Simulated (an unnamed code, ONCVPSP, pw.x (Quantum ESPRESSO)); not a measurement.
**What a changed setting does to a pw.x run (fcc As)**

Potential: optimised norm-conserving Vanderbilt (ONCV), ONCVPSP 4.0.1, PBEsol; core [Ar] 3d10, reference 4s2 4p3; waves: 4s: rc 1.70 bohr, ncon 5, nbas 8, qcut 3 1/bohr, 1 projector; 4p: rc 1.95 bohr, ncon 4, nbas 7, qcut 4.3 1/bohr, 2 projectors, debl 2.2 Ha; d scattering state at 0.03 Ha: rc 1.85 bohr, ncon 4, nbas 7, qcut 4.6 1/bohr, 1 projector; local part: polynomial inside 1.40 bohr (lpopt 5, dvloc0 0 Ha); core correction: polynomial model core, fcfact 0.6.

The reference run (k-mesh 13³, cutoffs 125/500 Ry, Fermi–Dirac 0.01 Ry, mixing_beta 0.4, conv_thr 1e-9, no spin) gives -1.31 GPa at 18.557 Å³/atom, where all-electron LAPW gives -0.48 GPa. This run, with its own iteration cap, changes nbnd to 2, a wrong or extreme entry chosen on purpose.

```
&control
  calculation='scf', prefix='x', pseudo_dir='./', outdir='./tmp', tstress=.true., disk_io='none'
/
&system
  ibrav=0, nat=1, ntyp=1, ecutwfc=125, ecutrho=500, nbnd=2,
  occupations='smearing', smearing='fd', degauss=0.01
/
&electrons
  conv_thr=1e-09, mixing_beta=0.4, electron_maxstep=70
/
ATOMIC_SPECIES
As 1.0 As.UPF
CELL_PARAMETERS angstrom
  0.00000000 2.10132192 2.10132192
  2.10132192 0.00000000 2.10132192
  2.10132192 2.10132192 0.00000000
ATOMIC_POSITIONS crystal
As 0.0000 0.0000 0.0000
K_POINTS automatic
13 13 13 0 0 0
```

```bash
pw.x < As.scf.in > As.scf.out
```

Problem. How does the run end?

Solution. It stops with "setup: too few bands". There must be at least as many bands as half the electrons, and more with smearing.

```
Error in routine setup (1):
     too few bands
```

The run took about 0.5 s on one core of a shared host (AMD EPYC 9R45 96-Core Processor, 96 threads, 376 GiB, load 33).

Quantum ESPRESSO was version 7.5.
